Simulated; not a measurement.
# 5 guesses for Hf₃Si₂O and where they end

Theory: DFT PBE, scalar-relativistic, plane waves, PAW. All cells share a 420 eV cutoff and Γ-centred k meshes spaced at most about 0.3 Å⁻¹ (about 0.25 or finer for metals, 2π included). No spin polarisation in the final relaxations.

Each guess was relaxed in cell and atoms at zero pressure, within the symmetry of its start. All energies are static (0 K, no zero-point motion). Coordination counts Hf or Si atoms around O (for each partner element, those within 1.25 times its shortest distance or 1.15 times the sum of covalent radii, where it is the nearest in units of that sum or under 1.3; the shortest distance is added where it exceeds 1.18 times the sum of covalent radii).

| guess | made from | start group | V start (Å³/atom) | end group | V end (Å³/atom) | coordination at the end | gap on mesh (eV) | E over the lowest end (meV/atom) |
| --- | --- | --- | --- | --- | --- | --- | --- | --- |
| 1 | CeGa2Ni3 type | Cmmm | 14.9 | Cmmm | 21.2 | O 2 | 0 | 224 |
| 2 | Er2AlFe3 type | R-3m | 16.9 | ? | ? | ? | ? | ? |
| 3 | Ba2H3I type | P-3m1 | 16.6 | P-3m1 | 16.8 | O 6 | 0 | 0 |
| 4 | PrCo3Ni2 type | P6/mmm | 17.4 | P6/mmm | 22.3 | O 12 from 3.7 Å | 0 | 1327 |
| 5 | Sr2Al3Ge type | P-6m2 | 21.0 | P-6m2 | 16.6 | O 5 | 0 | 722 |

Guess 2 as it starts:

```
Hf Si O
1.0
     2.61013    1.50696    4.29282
    -2.61013    1.50696    4.29282
     0.00000   -3.01391    4.29282
Hf Si O
3 2 1
Direct
  0.50000 0.00000 0.00000
  0.00000 0.50000 0.00000
  0.00000 0.00000 0.50000
  0.62237 0.62237 0.62237
  0.37763 0.37763 0.37763
  0.00000 0.00000 0.00000
```

Q: Fill in the missing row: what does this guess relax into, and where does it rank?

A: It ends in space group R-3m (No. 166), with a = 5.942 Å, c = 9.507 Å, 16.2 Å³/atom and no gap; its coordination is O 6. It lies 104 meV/atom over the lowest end, above guess 3 and below guess 1. Counting Hf or Si atoms around O, this end and the lowest (guess 3) both have O 6. This end holds Si–Si pairs (shortest 2.23 Å); in the lowest (guess 3) the shortest Si–Si distance is 3.63 Å.

Space group R-3m:H (No. 166). a = 5.942 Å, b = 5.942 Å, c = 9.507 Å, α = 90.00°, β = 90.00°, γ = 120.00°
```tsv
atom	site	symmetry	x	y	z
Hf	9d	.2/m	0.3333	0.1667	0.1667
Si	6c	3m	0.3333	0.6667	0.2840
O	3a	-3m	0.0000	0.0000	0.0000
```

Energies over the elements count from the elements' standard structures at the same level (O₂ as a molecule), with no fitted energy shifts.

Q: Is the lowest end bound against the elements?

A: Yes: its formation energy is −0.95 eV/atom. It lies below the elements, which doesn't yet make it stable against other compounds or structures.

These runs have no spin–orbit coupling, which can matter for Hf. Cells relaxed within their symmetry can be saddle points. A lower structure may well exist outside this small set. Some candidate types were left out of the draw beforehand, so a known form may be missing.

Time and hardware: 5 of the runs behind this (PBE cell relaxation; inputs of 6 atoms) needed 2.6 to 33 min of wall time each (median 7 min), on one thread of Intel Xeon at 2.5 GHz (Skylake/Cascade Lake). Launch command: `dft run input.yaml --threads 1 --pin off --max-ram 2560MiB --backend cpu --events-out ev --progress --plain --runs-dir out`. The hosts were shared with other jobs. The program was a development build.
